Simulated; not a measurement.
Computed with an electronic-structure code, DFT PBE, scalar-relativistic, plane waves, PAW. All cells share a 420 eV cutoff and Γ-centred k meshes spaced at most about 0.3 Å⁻¹ (about 0.25 or finer for metals, 2π included). No spin polarisation.

Temperature and zero-point effects are left out.

Two forms of Zn2GeN3 were relaxed alike.

A.

```
Zn Ge N
1.0
     2.16893   -4.78340    0.00000
     2.16893    4.78340    0.00000
     0.00000    0.00000    3.07193
Zn Ge N
2 1 3
Direct
  0.65206 0.34794 0.50000
  0.34794 0.65206 0.50000
  0.00000 0.00000 0.00000
  0.50000 0.50000 0.00000
  0.86305 0.13695 0.50000
  0.13695 0.86305 0.50000
```

B.

```
Zn Ge N
1.0
     3.00157    0.00000    0.00000
    -1.50079    2.59944    0.00000
     0.00000    0.00000    7.66764
Zn Ge N
2 1 3
Direct
  0.33333 0.66667 0.84019
  0.66667 0.33333 0.15981
  0.00000 0.00000 0.50000
  0.33333 0.66667 0.35652
  0.66667 0.33333 0.64348
  0.00000 0.00000 0.00000
```

Question: Which form is favoured at zero pressure, and by what margin per atom?

Answer: A is lower, by 44 meV/atom. A has space group Cmmm (No. 65), 10.6 Å³/atom and no gap on its mesh; B has Zn and Ge ordered on rock salt sites, space group P-3m1 (No. 164), 10.0 Å³/atom and no gap. Counting N atoms around Ge and Zn (those within 1.25 times the shortest such distance or 1.15 times the sum of covalent radii), A has Zn 5, Ge 6 and B has Zn 6, Ge 6. The lower one is the more open, so pressure narrows the difference. Even the lower one lies +0.38 eV/atom against the reference forms of the elements (uncorrected), so neither is stable at this level. In A, around Zn lie 5 N at 2.02–2.17 Å; Ge is surrounded by 4 N at 2.02 Å and 2 N at 2.17 Å; N on a site of symmetry mmm has 4 Zn at 2.12 Å and 2 Ge at 2.17 Å; 1 more site not described. In B, Zn has 3 N at 2.12 Å and 3 N at 2.30 Å; Ge has 6 N at 2.05 Å; N on a site of symmetry 3m is surrounded by 3 Ge at 2.05 Å and 3 Zn at 2.30 Å; 1 more site not described. Both come from invented guesses. Shaken at random and relaxed again, A falls into a cell with space group Amm2 (No. 38), 109 meV/atom lower and the lowest form computed, so it is a saddle point or a shallow minimum.

In Cmmm, P-3m1 an odd number of electrons in the primitive cell allows no gap without spin; a larger cell or a magnetic state could open one. Cells without such a test can be saddle points. Some types were kept out of the candidates beforehand, so the set may lack a known form.
